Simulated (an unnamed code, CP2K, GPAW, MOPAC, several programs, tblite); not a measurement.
## Many methods on one cell: YN (zincblende)

YN built on the zincblende prototype, relaxed with r2SCAN in the unnamed code, was computed with several methods. Space group F-43m (No. 216), cubic; conventional cell a = 5.267 Å, 18.27 Å³ an atom. Y has 4 N at 2.28 Å; N has 4 Y at 2.28 Å. The calculation is spin-unpolarised, and the structure need not be a phase that has been made.

```xyz
2
Lattice="0.0000 2.6337 2.6337 2.6337 0.0000 2.6337 2.6337 2.6337 0.0000" Properties=species:S:1:pos:R:3 pbc="T T T"
Y     0.0000    0.0000    0.0000
N     1.3169    1.3169    1.3169
```

Gaps and times are for a single point on this cell; volume and bulk modulus come from each method's own relaxation or energy curve at fixed shape. Times are rough, from shared hosts (Arm Neoverse V2), and each method has its own mesh and cell size. A dagger marks a closed or tiny gap in a crystal that DFT finds insulating: a failure of the method or a wrong SCF state. PM6 (MOPAC), PM7 (MOPAC), GFN1-xTB (tblite), GFN2-xTB (tblite) treat a cluster of cells at its zone centre, which samples few k points: where these miss a band edge, the gap comes out too large for that reason alone. Gaps from k meshes are read at a limited set of points (mesh, symmetry points, PBE's band edges), so each method's own least gap may be somewhat smaller. xTB and the PM methods were fitted mostly to molecules, and can miss a solid's gap by electronvolts. Minimal bases can be far off for gaps. GLLB-SC's gap includes the derivative discontinuity. d marks a direct gap, i an indirect one (no mark: not told apart), a dash a value that wasn't computed or didn't pass its checks.

```tsv
method	kind	gap (eV)	own volume (Å³/atom)	bulk modulus (GPa)	atoms computed	processor time
light PBE (260 eV and a coarse mesh)	light plane-wave	2.01 i	–	–	2	0.5 s
PBE	semilocal	2.07 i	18.39	112	2	1.6 s
GFN1-xTB (tblite)	tight binding	0.00†	18.45	32	64	–
r2SCAN	semilocal	2.51 i	18.27	118	2	3.8 s
PM7 (MOPAC)	semi-empirical	3.01	–	–	64	–
GFN2-xTB (tblite)	tight binding	0.08†	–	–	64	–
GLLB-SC (GPAW)	model potential	3.81	–	–	2	–
PM6 (MOPAC)	semi-empirical	7.18	–	–	64	–
PBE/SZV (CP2K)	small basis	2.11 i	17.53	140	2	–
PBE/single zeta (GPAW)	small basis	2.17 d	–	–	2	–
PBE/DZVP (CP2K)	small basis	2.10 i	18.42	114	2	–
```

Against r2SCAN (2.51 eV) and with closed or daggered gaps left aside, the nearest gap at the points sampled is that of PBE/single zeta (GPAW) (-0.34 eV) and the farthest that of PM6 (MOPAC) (+4.67 eV). r2SCAN is only a yardstick of convenience: semilocal gaps usually lie below measured ones, which GLLB-SC and hybrids aim to mend.

Volumes against r2SCAN's: PBE +0.6 %, GFN1-xTB (tblite) +1.0 %, PBE/SZV (CP2K) -4.0 %, PBE/DZVP (CP2K) +0.8 %.
